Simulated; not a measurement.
## ThCr2Si2-type GdCu2Si2

Level of theory: DFT, PBE+U (U_eff = 6 eV on Gd 4f), scalar-relativistic, collinear spin; plane waves to 420 eV with PAW datasets, Γ-centred 8×8×8 mesh, 0.05 eV Gaussian smearing. The datasets are the program's generated set soft_2.

```yaml
crystal:
  lattice:
    - [-2.00676, 2.00676, 4.98741]
    - [2.00676, -2.00676, 4.98741]
    - [2.00676, 2.00676, -4.98741]
  atoms:
    - { symbol: Gd, position: [0.00000, 0.00000, 0.00000] }
    - { symbol: Cu, position: [0.75000, 0.25000, 0.50000] }
    - { symbol: Cu, position: [0.25000, 0.75000, 0.50000] }
    - { symbol: Si, position: [0.38115, 0.38115, 0.00000] }
    - { symbol: Si, position: [0.61885, 0.61885, 0.00000] }
```

The Crystallography Open Database holds a cell of this formula and space group, from which this one stands far in volume, proportions or bonds. The database's entry of this formula in the relaxed cell's space group, I4/mmm, has axes of 3.922 × 3.922 × 9.993 Å and 15.37 Å³/atom (1988), the relaxed one 4.014 × 4.014 × 9.975 Å and 16.07.

Magnetic state: ferromagnetic, site spin moments Gd 7.08 μB.

Problem. Which orbitals carry the states at the Fermi level, and how many states are there?

Solution. Within 0.1 eV of it: Si 3p 41 %, Gd 5d 37 %, Cu 3d 15 % (shares among the projected shells). The density of states at the Fermi level is about 1.3 states/eV per cell, averaged over 0.3 eV.

Density of states (tetrahedra, averaged over 0.3 eV; states/eV per cell of 5 atoms; energy in eV from the Fermi level; projections on Löwdin-orthogonalised atomic orbitals, summed over sites):

| E | total | Cu 3d up | Cu 3d down | Si 3p | Gd 4f down | Gd 5d up |
| --- | --- | --- | --- | --- | --- | --- |
| -5.80 | 1.2 | 0.1 | 0.1 | 0.6 | 0.0 | 0.1 |
| -5.50 | 3.1 | 0.4 | 0.4 | 1.4 | 0.0 | 0.1 |
| -5.20 | 3.1 | 0.6 | 0.6 | 1.2 | 0.0 | 0.1 |
| -4.90 | 2.6 | 0.6 | 0.6 | 0.9 | 0.0 | 0.1 |
| -4.60 | 3.2 | 1.0 | 1.0 | 0.8 | 0.0 | 0.1 |
| -4.30 | 7.5 | 2.8 | 2.7 | 1.5 | 0.0 | 0.1 |
| -4.00 | 14.2 | 6.0 | 5.7 | 1.6 | 0.0 | 0.3 |
| -3.70 | 13.5 | 5.7 | 6.1 | 1.0 | 0.0 | 0.2 |
| -3.40 | 16.5 | 7.5 | 7.7 | 0.7 | 0.0 | 0.1 |
| -3.10 | 6.1 | 2.7 | 2.6 | 0.5 | 0.0 | 0.1 |
| -2.80 | 1.9 | 0.7 | 0.6 | 0.3 | 0.0 | 0.1 |
| -2.50 | 2.9 | 0.7 | 0.6 | 0.9 | 0.0 | 0.2 |
| -2.20 | 3.5 | 0.8 | 0.7 | 1.2 | 0.0 | 0.2 |
| -1.90 | 3.7 | 0.7 | 0.7 | 1.4 | 0.0 | 0.3 |
| -1.60 | 3.7 | 0.5 | 0.5 | 1.5 | 0.0 | 0.4 |
| -1.30 | 3.2 | 0.4 | 0.4 | 1.3 | 0.0 | 0.4 |
| -1.00 | 2.2 | 0.2 | 0.3 | 0.9 | 0.0 | 0.3 |
| -0.70 | 1.7 | 0.2 | 0.2 | 0.7 | 0.0 | 0.3 |
| -0.40 | 1.5 | 0.1 | 0.1 | 0.6 | 0.0 | 0.3 |
| -0.10 | 1.4 | 0.1 | 0.1 | 0.5 | 0.0 | 0.3 |
| 0.20 | 1.0 | 0.1 | 0.1 | 0.4 | 0.0 | 0.2 |
| 0.50 | 0.9 | 0.1 | 0.0 | 0.3 | 0.0 | 0.2 |
| 0.80 | 0.8 | 0.0 | 0.0 | 0.3 | 0.0 | 0.1 |
| 1.10 | 1.6 | 0.1 | 0.1 | 0.4 | 0.0 | 0.4 |
| 1.40 | 2.2 | 0.1 | 0.1 | 0.6 | 0.1 | 0.4 |
| 1.70 | 1.8 | 0.1 | 0.1 | 0.4 | 0.1 | 0.4 |
| 2.00 | 2.1 | 0.1 | 0.1 | 0.4 | 0.1 | 0.6 |
| 2.30 | 2.7 | 0.1 | 0.0 | 0.4 | 0.2 | 0.7 |
| 2.60 | 3.7 | 0.1 | 0.1 | 0.5 | 0.5 | 0.8 |
| 2.90 | 3.9 | 0.1 | 0.1 | 0.4 | 1.1 | 0.7 |
| 3.20 | 11.4 | 0.1 | 0.1 | 0.5 | 8.3 | 0.7 |
| 3.50 | 12.6 | 0.0 | 0.1 | 0.5 | 9.8 | 0.8 |
| 3.80 | 5.1 | 0.0 | 0.0 | 0.5 | 1.7 | 0.9 |
| 4.10 | 4.0 | 0.0 | 0.0 | 0.6 | 0.5 | 1.0 |
| 4.40 | 3.5 | 0.0 | 0.0 | 0.6 | 0.3 | 0.7 |
| 4.70 | 4.1 | 0.0 | 0.0 | 0.8 | 0.2 | 0.6 |
| 5.00 | 3.5 | 0.0 | 0.0 | 0.7 | 0.1 | 0.4 |

Spin–orbit coupling, which matters for such heavy elements, is left out. The run wasn't fully tested for a lower electronic state. Site moments are of spin, integrated over atomic spheres. No antiparallel order was tried.

Time and hardware: the run behind this (5 atoms in its input, 3 SCF iterations) took 32 s of wall time on 4 threads of Intel Xeon Platinum 8488C (Sapphire Rapids), with a peak memory of 1.4 GiB. Command: `dft run input.yaml --threads 4 --pin off --max-ram 8192MiB --backend cpu --events-out ev --progress --plain --runs-dir out`. The host was shared with other jobs. The program was a development build.
